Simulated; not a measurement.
# Rb₂PdBr₆, a cell with some sites substituted

```yaml
crystal:
  lattice:
    - [-3.75020, 3.97973, 4.20552]
    - [3.99730, -3.96813, 4.42502]
    - [3.85191, 4.06984, -4.19471]
  atoms:
    - { symbol: Br, position: [0.20638, 0.19712, 0.40032] }
    - { symbol: Br, position: [0.21148, 0.79705, 0.00242] }
    - { symbol: Br, position: [0.80063, 0.80366, 0.59963] }
    - { symbol: Br, position: [0.80063, 0.20913, 0.00170] }
    - { symbol: Rb, position: [0.24318, 0.73727, 0.49790] }
    - { symbol: Rb, position: [0.75004, 0.24367, 0.50350] }
    - { symbol: Br, position: [0.35322, 0.35388, 0.00249] }
    - { symbol: Br, position: [0.65853, 0.64923, 0.99125] }
    - { symbol: Pd, position: [0.00966, 0.01909, 0.01967] }
```

Method: PBE, collinear spin; PAW, plane waves to 420 eV, 3×3×3 (shifted by 0, 0.5, 0 steps) mesh, fermi-dirac occupations (width 0.047 eV), atoms fixed.

The state carries no moments; the state need not be the lowest.

**Question.** What is the character of the valence top and the conduction bottom?

**Answer.** Within 0.7 eV of the edges, the states project mainly on Br p (81 %) and Pd d (17 %) below the gap and on Br p (83 %) and Pd d (14 %) above it.

**Question.** What is the formation energy?

**Answer.** -0.79 eV an atom against the elements' usual phases (free molecules for gases, crystals otherwise, with no correction for O₂ or N₂), so it is bound against them; other compounds may still compete. Relaxing would lower it.

**Question.** Where is the largest force?

**Answer.** The largest is on Br1: 5.01 eV/Å, components (3.65, 3.43, 0.02). It makes 175° with the line to a nearest neighbour, Pd9 at 2.17 Å, pointing away from it.

**Question.** What is the band gap?

**Answer.** The gap on the k mesh is 0.73 eV; the mesh may miss the band edges, so the true gap of this level can be smaller.

**Question.** What does the stress say?

**Answer.** The pressure is 6.2 GPa (compression positive), so with the atoms held at these fractions the cell would first expand; the forces are large, so a full relaxation may end otherwise. The principal stresses -0.5, 9.5, 9.6 GPa differ, so its shape would change too.

Origin: a cell with some sites substituted, so it need not be a known compound. Caveats: the input typed no starting moments; an odd or shifted mesh can miss the band edges, so this level's true gap may be smaller; atoms or cell far from equilibrium.

Time and hardware: the run behind this (9 atoms in its input) needed 11 s on 2 threads (processor not recorded). The program was a development build.
